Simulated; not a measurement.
Computed with an electronic-structure code, DFT PBE, scalar-relativistic, plane waves, PAW. All cells share a 420 eV cutoff and Γ-centred k meshes spaced at most about 0.3 Å⁻¹ (about 0.25 or finer for metals, 2π included). No spin polarisation.

Temperature and zero-point effects are left out.

Two relaxed structures of MgCd₂TeSe₂:

A.

```xyz
6
Lattice="5.6577 0.0000 0.0000 0.0000 5.6577 0.0000 0.0000 0.0000 5.6721" Properties=species:S:1:pos:R:3 pbc="T T T"
Mg    2.8288    2.8288    2.8361
Cd    0.0000    0.0000    1.4595
Cd    0.0000    0.0000    4.2126
Te    2.8288    2.8288    0.0000
Se    0.0000    2.8288    0.0000
Se    2.8288    0.0000    0.0000
```

B.

```xyz
6
Lattice="3.9619 0.0000 0.0000 0.0000 3.9619 0.0000 0.0000 0.0000 12.2931" Properties=species:S:1:pos:R:3 pbc="T T T"
Mg    1.9809    1.9809    6.1465
Cd    0.0000    0.0000    3.0428
Cd    0.0000    0.0000    9.2503
Te    0.0000    0.0000    0.0000
Se    1.9809    1.9809    0.0000
Se    0.0000    0.0000    6.1465
```

Question: Which is lower in energy, and by how much?

Answer: B is lower, by 48 meV/atom. A has space group P4/mmm (No. 123), 30.3 Å³/atom and no gap on its mesh; B has space group P4/mmm (No. 123), 32.2 Å³/atom and no gap. Counting Se or Te atoms around Cd and Mg (for each partner element, those within 1.25 times its shortest distance or 1.15 times the sum of covalent radii, where it is the nearest in units of that sum or under 1.3; the shortest distance is added where it is long for a bond), A has Mg 2, Cd 4 from 3.2 Å and B has Mg 4, Cd 2. The lower one is the more open, so pressure narrows the difference. In A, Mg is surrounded by 2 Te at 2.84 Å; Cd has 1 Cd at 2.75 Å, 1 Cd at 2.92 Å and 4 Se at 3.18 Å; around Te lie 4 Se at 2.83 Å and 2 Mg at 2.84 Å; Se has 2 Te at 2.83 Å and 4 Cd at 3.18 Å. In B, Mg is surrounded by 4 Se at 2.80 Å; around Cd lie 1 Te at 3.04 Å and 1 Se at 3.10 Å; around Te lie 4 Se at 2.80 Å and 2 Cd at 3.04 Å; around Se on its first site lie 4 Te at 2.80 Å; 1 more site not described. Both come from invented guesses. The lowest form computed isn't among them: it has space group P-3m1 (No. 164), 24.4 Å³/atom and lies 0.58 eV/atom below the best shown.

These runs have no spin–orbit coupling, which can matter for Te. Cells relaxed within their symmetry can be saddle points. Some types were kept out of the candidates beforehand, so the set may lack a known form.
